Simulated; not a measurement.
## Levels of theory for SiSnHF (chair-type functionalised monolayer)

All numbers come from a plane-wave code. All values are calculated for a non-magnetic cell, which may be hypothetical.

The cell is SiSnHF (chair-type functionalised monolayer); cell and atoms were relaxed with r2SCAN. The sheet's in-plane cell has a = 4.353 Å, b = 4.353 Å (γ = 120.0°), and its outermost atoms lie 4.09 Å apart along the normal. Around Si lie 1 H at 1.50 Å and 3 Sn at 2.60 Å; around Sn lie 1 F at 1.92 Å and 3 Si at 2.60 Å; around H lie 1 Si at 1.50 Å and 6 H at 4.35 Å; around F lie 1 Sn at 1.92 Å.

```
CELL_PARAMETERS angstrom
4.35326 0.00000 0.00000
-2.17663 3.77003 0.00000
0.00000 0.00000 31.80547
ATOMIC_POSITIONS crystal
Si 0.33333 0.66667 0.32525
Sn 0.66667 0.33333 0.30410
H 0.33333 0.66667 0.37236
F 0.66667 0.33333 0.24383
```
Two periodic directions, a and b.

Relaxed lattice by functional, symmetry kept:

| functional | k mesh | a (Å) | thickness (Å) |
| --- | --- | --- | --- |
| PBE | 6×6×1 | 4.397 | 4.12 |
| r2SCAN | 6×6×1 | 4.353 | 4.09 |
| PBEsol | 6×6×1 | 4.348 | 4.10 |
| LDA | 6×6×1 | 4.307 | 4.07 |
| HSE06 | 6×6×1 | 4.349 | 4.09 |

On this one geometry the levels give:
```csv
level,k mesh,gap (eV),kind,edges,least direct gap (eV),rough cost
LDA,12×12×1,0.83,direct,Γ,0.83,29 core-seconds
PBE,12×12×1,0.95,direct,Γ,0.95,40 core-seconds
PBE+SOC,12×12×1,0.87,direct,Γ,0.87,2.8 core-minutes
r2SCAN,12×12×1,1.21,direct,Γ,1.21,60 core-seconds
HSE06,6×6×1,1.62,direct,Γ,1.62,13 core-minutes
HSE06+SOC,6×6×1,1.52,direct,Γ,1.52,40 core-minutes
PBE0,6×6×1,2.24,direct,Γ,2.24,13 core-minutes
LC-ωPBE,6×6×1 alone,5.97,direct,Γ,5.97,20 core-minutes
Hartree-Fock,6×6×1,6.79,direct,Γ,6.79,21 core-minutes
```
PBE, PBE+SOC: smearing of 0.02 eV; the others have fixed occupations.
Wave cutoffs: 420 eV, 500 eV (r2SCAN).
A mesh marked alone had no extra points solved.
Costs come from shared machines and give only the order; PBE's includes the band path. The runs had 4 threads of Arm Neoverse V2, on a shared host.

With HSE06 the gap is 1.62 eV and direct, at Γ. Spin-orbit coupling changes the PBE gap by -0.08 eV, to 0.87 eV. Spin-orbit coupling changes the HSE06 gap by -0.10 eV, to 1.52 eV.

r2SCAN covers 39 % of the step from PBE to HSE06, while HSE06 needs about 12 times r2SCAN's rough cost (on a coarser mesh). Spin-orbit coupling moves the least or the direct gap by up to 0.10 eV, so it is at the margin where a tenth of an eV counts. Among these functionals the gap stays direct.

Only the levels marked +SOC include spin-orbit coupling.

The meshes of the hybrids are coarse, so their gaps aren't converged to the digits shown.

For some runs the program warns that the potential is rough where the density is thin, which bears on empty states near the vacuum.
